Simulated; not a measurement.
# fluorite-structured RaBr₂

Computed with an electronic-structure code (plane waves, PAW, 600 eV cutoff): PBE, scalar-relativistic, no spin polarisation, Γ-centred 6×6×6 mesh, 0.05 eV Gaussian smearing. The datasets are the program's generated set soft_2.

```xyz
3
Lattice="0.0000 3.9729 3.9729 3.9729 0.0000 3.9729 3.9729 3.9729 0.0000" Properties=species:S:1:pos:R:3 pbc="T T T"
Ra    0.0000    0.0000    0.0000
Br    1.9865    1.9865    1.9865
Br    5.9594    5.9594    5.9594
```

The start was a prototype's sites filled with these elements, not a measured cell.

The geometry was relaxed with PBE and stays fixed; the gap of the first row includes a band path, the others are on their meshes. A negative pressure means that the level wants a smaller cell.

```
                       level  k-mesh  gap (eV)  P (GPa)  rough cost (core-min)
                         PBE   6×6×6      4.24      0.0                      –
                      r²SCAN   6×6×6      4.86     -0.3                   0.21
PBE with spin–orbit coupling   6×6×6      4.17      0.0                    0.8
```

Question: And under PBEsol (6×6×6): gap, pressure?

Answer: Gap 4.09 eV, pressure -1.5 GPa; cost of the order of 6 core-seconds.

Question: What do the gap and the pressure become under LDA (6×6×6)?

Answer: Gap 3.85 eV, pressure -2.6 GPa; cost roughly 6 core-seconds.

**Why the levels differ.**

To first order a pressure P at this geometry moves the equilibrium volume by ΔV/V ≈ P/B0, with B0 = 23 GPa from PBE's equation of state: r²SCAN −0.33/22.6 = −1.5 %, about 41.2 Å³/atom; PBEsol −1.47/22.6 = −6.5 %, about 39.1 Å³/atom; LDA −2.56/22.6 = −11.3 %, about 37.1 Å³/atom (from 41.81). These are estimates, not relaxations, and those over 6 % overshoot where the cell shrinks, since it stiffens.

The pressures rise from LDA over PBEsol to PBE. The gradient terms favour an uneven density and so weaken the binding; PBEsol's are smaller than PBE's, and LDA has none.

Spin–orbit coupling narrows the gap on the mesh by 0.06 eV: it mixes and splits the levels near the band edges, and the outer parts move into the gap.

Kohn–Sham gaps of semilocal functionals lie under measured ones, often by a third or more.

Pressures are a third of the stress tensor's trace; costs are rough, on shared cores.
